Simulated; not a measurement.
Crystal: TiTe.

```
Ti Te
1.0
     0.00000    3.05007    3.05007
     3.05007    0.00000    3.05007
     3.05007    3.05007    0.00000
Ti Te
1 1
Direct
  0.50000 0.50000 0.50000
  0.00000 0.00000 0.00000
```

The cell comes from a database or a generator and needn't be the stable form of this composition.

Base run:

* Program: an electronic-structure code
* Functional: PBE
* Potentials or basis: built-in PAW
* Cutoff: 420 eV (not typed: the program's choice for these potentials)
* k mesh: 8 × 8 × 8
* Occupations: fermi-dirac, width 0.05 eV
* Spin: no spin polarisation
* Hubbard terms: Ti d U = 6 eV

Its results: band gap on the k mesh none (metal or under the smearing width); pressure -5.9 GPa.

Question: The run is repeated on the same cell with these changes: hubbard terms from Ti d U = 6 eV to Ti d U = 8 eV. What comes out?

Answer: Band gap on the k mesh none (metal or under the smearing width); pressure -4.1 GPa.

Caveats: U without spin polarisation on a metal has little footing; the U is typed as a test and isn't derived for this compound.

Timing: two timed runs behind this (PBE+U single point; inputs of 2 atoms) took 2.1 s of wall time each, on 2 threads of Arm Neoverse V2. Launch command: `dft run input.yaml --threads 2 --pin off --max-ram 5632MiB --backend cpu --events-out ev --progress --plain --runs-dir out`. The hosts were shared, and the program was a development build.
